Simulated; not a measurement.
**Migration: Na started in the widest void in zincblende BP, 65 atoms, charge +1**

The calculation used an electronic-structure code, DFT, PBEsol, PAW, plane waves.

Command:

```sh
dft run in.yaml --threads 8 --pin off --max-ram 118750MiB --runs-dir r --events-out ev --progress --plain --backend cuda --devices 0, --max-vram 170GiB
```

The input less its lattice and atoms:

```yaml
crystal:
  symmetry: { detect: false }
kpoints:
  mp_grid: { grid: [1, 1, 1], shift: [0.25, 0.25, 0.25] }
hamiltonian:
  xc: pbesol
total_charge: 1
scf:
  occupations: { method: fermi_dirac, width: 0.01 }
neb:
  images: 5
  f_tol: 0.06
  max_iterations: 90
  relax_end_points: true
```

First end, relaxed:

```
B P Na
1.0
     9.04038    0.00000    0.00000
     0.00000    9.04038    0.00000
     0.00000    0.00000    9.04038
B P Na
32 32 1
Cartesian
  9.0355 9.0376 9.0341
  9.0282 9.0302 4.5146
  9.0281 4.5182 9.0267
  9.0103 4.5339 4.5304
  4.5161 9.0302 9.0267
  4.5318 9.0125 4.5304
  4.5318 4.5339 9.0089
  4.5961 4.5976 4.5947
  2.2392 2.2413 9.0075
  2.1859 2.1879 4.5842
  2.2573 6.7890 9.0264
  2.2430 6.8087 4.5312
  6.7868 2.2594 9.0264
  6.8066 2.2451 4.5313
  6.7773 6.7793 9.0361
  6.7889 6.7910 4.5167
  2.2394 9.0112 2.2379
  2.2573 9.0301 6.7853
  2.1855 4.5883 2.1842
  2.2432 4.5347 6.8050
  6.7868 9.0300 2.2558
  6.7774 9.0397 6.7759
  6.8066 4.5346 2.2417
  6.7889 4.5202 6.7874
  9.0091 2.2413 2.2378
  9.0279 2.2594 6.7853
  9.0279 6.7889 2.2558
  9.0376 6.7794 6.7758
  4.5858 2.1876 2.1845
  4.5327 2.2450 6.8051
  4.5326 6.8087 2.2416
  4.5182 6.7909 6.7873
  1.1265 1.1285 1.1249
  1.0927 1.0947 5.6870
  1.0925 5.6908 1.0909
  1.1301 5.6528 5.6493
  5.6886 1.0947 1.0911
  5.6508 1.1320 5.6493
  5.6507 5.6527 1.1286
  5.6921 5.6941 5.6905
  3.3859 3.3879 1.0183
  3.3933 3.3951 5.7574
  3.3903 7.9117 1.1137
  3.3913 7.9132 5.6634
  7.9095 3.3924 1.1137
  7.9111 3.3935 5.6635
  7.9099 7.9120 1.1286
  7.9114 7.9134 5.6501
  3.3860 1.0223 3.3845
  3.3903 1.1173 7.9080
  3.3930 5.7614 3.3916
  3.3914 5.6670 7.9096
  7.9096 1.1172 3.3889
  7.9100 1.1321 7.9085
  7.9111 5.6670 3.3900
  7.9113 5.6536 7.9098
  1.0199 3.3879 3.3846
  1.1152 3.3925 7.9080
  1.1152 7.9117 3.3889
  1.1301 7.9121 7.9084
  5.7590 3.3950 3.3918
  5.6650 3.3935 7.9096
  5.6649 7.9133 3.3899
  5.6516 7.9133 7.9098
  3.3903 3.3936 3.3884
```

The last end differs by the jump below and was relaxed too.

Atom 65 (Na) jumps. The converged band:

| image | path length (Å) | energy (eV) | x of the mover (Å) | y (Å) | z (Å) |
| --- | --- | --- | --- | --- | --- |
| 0 | 0.00 | 0.000 | 3.390 | 3.394 | 3.388 |
| 1 | 0.42 | 0.417 | 3.550 | 3.552 | 3.228 |
| 2 | 0.84 | 1.475 | 3.769 | 3.771 | 3.008 |
| 3 | 1.25 | 2.040 | 4.003 | 4.005 | 2.771 |
| 4 | 1.61 | 1.696 | 4.199 | 4.201 | 2.572 |
| 5 | 1.96 | 1.111 | 4.379 | 4.381 | 2.391 |
| 6 | 2.31 | 0.877 | 4.514 | 4.516 | 2.253 |

Highest image (3):

```xyz
65
Lattice="9.0404 0.0000 0.0000 0.0000 9.0404 0.0000 0.0000 0.0000 9.0404" Properties=species:S:1:pos:R:3 pbc="T T T"
B     9.0188    9.0209    9.0316
B     0.0085    0.0106    4.5179
B     9.0203    4.5152    9.0198
B     0.0001    4.5282    4.5210
B     4.5131    9.0224    9.0198
B     4.5261    0.0022    4.5210
B     4.4951    4.4972    9.0046
B     4.5936    4.5957    4.6788
B     2.1682    2.1703    8.9258
B     2.2935    2.2956    4.4780
B     2.2509    6.7932    9.0229
B     2.1748    6.8870    4.6006
B     6.7911    2.2530    9.0229
B     6.8849    2.1769    4.6006
B     6.7485    6.7506    0.0274
B     6.7922    6.7943    4.5250
B     2.2506    9.0395    2.2463
B     2.2532    0.0115    6.7621
B     2.0961    4.5772    2.1772
B     2.2529    4.5278    6.7748
B     6.7945    9.0236    2.2598
B     6.7784    9.0195    6.7968
B     6.8122    4.4975    2.2818
B     6.7951    4.5169    6.7946
B     9.0374    2.2527    2.2463
B     0.0094    2.2553    6.7621
B     9.0215    6.7966    2.2598
B     9.0174    6.7805    6.7969
B     4.5752    2.0982    2.1772
B     4.5257    2.2550    6.7748
B     4.4954    6.8143    2.2818
B     4.5148    6.7972    6.7946
P     1.1053    1.1074    1.1165
P     1.1549    1.1570    5.6216
P     1.0652    5.7020    1.0802
P     1.1073    5.6629    5.6729
P     5.6999    1.0673    1.0802
P     5.6608    1.1094    5.6729
P     5.6141    5.6162    1.1676
P     5.7030    5.7051    5.7155
P     3.2752    3.2773    0.8933
P     3.4094    3.4115    5.6679
P     3.3835    7.9181    1.1200
P     3.3962    7.9451    5.6745
P     7.9160    3.3856    1.1200
P     7.9430    3.3983    5.6745
P     7.8961    7.8982    1.1342
P     7.9209    7.9230    5.6553
P     3.4072    1.1099    3.3684
P     3.3933    1.1055    7.8753
P     3.2918    5.8834    3.5021
P     3.3834    5.6617    7.9032
P     7.9412    1.1067    3.3860
P     7.9209    1.1286    7.8977
P     7.9183    5.6631    3.3981
P     7.8941    5.6487    7.9268
P     1.1078    3.4093    3.3684
P     1.1034    3.3954    7.8753
P     1.1046    7.9433    3.3860
P     1.1265    7.9230    7.8977
P     5.8813    3.2939    3.5020
P     5.6596    3.3855    7.9032
P     5.6610    7.9204    3.3981
P     5.6466    7.8962    7.9268
Na    4.0030    4.0052    2.7708
```

Task: What are the barriers forward and back?

Result: 2.040 eV forward and 1.163 eV back, at the single k point (¼, ¼, ¼) without its symmetry partners and without charge corrections. The two differ because the ends are different sites or relaxed into different distortions; from the lower end the barrier is the larger one. The one k point singles out an axis, so the ends can be distorted along it and jumps that symmetry makes equal can differ. The highest image climbed; that it is a first-order saddle isn't proved.

Time: 14 s of wall time on one NVIDIA GB200 with 8 processor threads, on a host shared with other runs; peak host memory 2.1 GiB.
